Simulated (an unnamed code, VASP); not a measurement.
# One calculation of TePt, two programs

File INCAR:

```
SYSTEM = TePt
PREC = Accurate
ENCUT = 520
EDIFF = 1E-7
ISMEAR = -1
SIGMA = 0.05
LREAL = .False.
LASPH = .True.
NELM = 100
ALGO = Normal
ISIF = 2
LWAVE = .False.
LCHARG = .False.
GGA = PE
NBANDS = 15
```

Contents of KPOINTS:

```
regular mesh
0
Gamma
  7 7 7
  0 0 0
```

Contents of POSCAR:

```
TePt
1.0
    0.0000000000      3.2877453753      3.2877453753
    3.2877453753      0.0000000000      3.2877453753
    3.2877453753      3.2877453753      0.0000000000
Pt Te
1 1
Direct
    0.0000000000      0.0000000000      0.0000000000
    0.2500000000      0.2500000000      0.2500000000
```

File input.yaml:

```yaml
crystal:
  lattice:
    - [0.0, 3.2877453753, 3.2877453753]
    - [3.2877453753, 0.0, 3.2877453753]
    - [3.2877453753, 3.2877453753, 0.0]
  atoms:
    - { symbol: Pt, position: [0.0, 0.0, 0.0] }
    - { symbol: Te, position: [0.25, 0.25, 0.25] }
hamiltonian:
  xc: pbe
  pseudopotentials: { kind: paw }
kpoints:
  mp_grid: { grid: [7, 7, 7] }
scf:
  occupations: { method: fermi_dirac, width: 0.05 }
output:
  forces: true
  stress: true
  eigenvalues: true
```

Change from the starting cell: volume scaled by 1.04.

Alike in both runs: task single point; functional PBE; k mesh 7 × 7 × 7; occupations fermi-dirac, width 0.05 eV; no spin polarisation.

|  | VASP | unnamed code |
| --- | --- | --- |
| version | VASP 6.6.1 | unnamed code |
| potentials or method | VASP PAW PBE potentials, release 64 (Pt, Te) | unnamed-code PAW |
| plane-wave cutoff (eV) | 520 | 420 |
| valence electrons in the cell | 16 | 34 |

```csv
,VASP,unnamed code,unnamed code less VASP
gap on the k mesh at the Fermi level (eV),none,none,-
pressure (GPa),-11.2,-11.2,+0.10
```

A gap of «none» marks a metal or a gap that the smearing closes. With one functional, cell and mesh, what is left measures potentials, basis and numerics. The two sets of potentials don't hold the same shells in valence.

Spin-orbit coupling is left out, which matters for the levels of Pt, Te.

Time and hardware:

- unnamed code: 1.6 s of wall time on 1 thread of an Intel Xeon at 2.3 GHz, started by `dft run input.yaml --threads 1 --pin off --max-ram 3584MiB --backend cpu --events-out ev --progress --plain --runs-dir out`.

Each run was timed once on a host shared with other jobs, which can slow it. A time includes anything else that the run computed. The unnamed code was a development build.
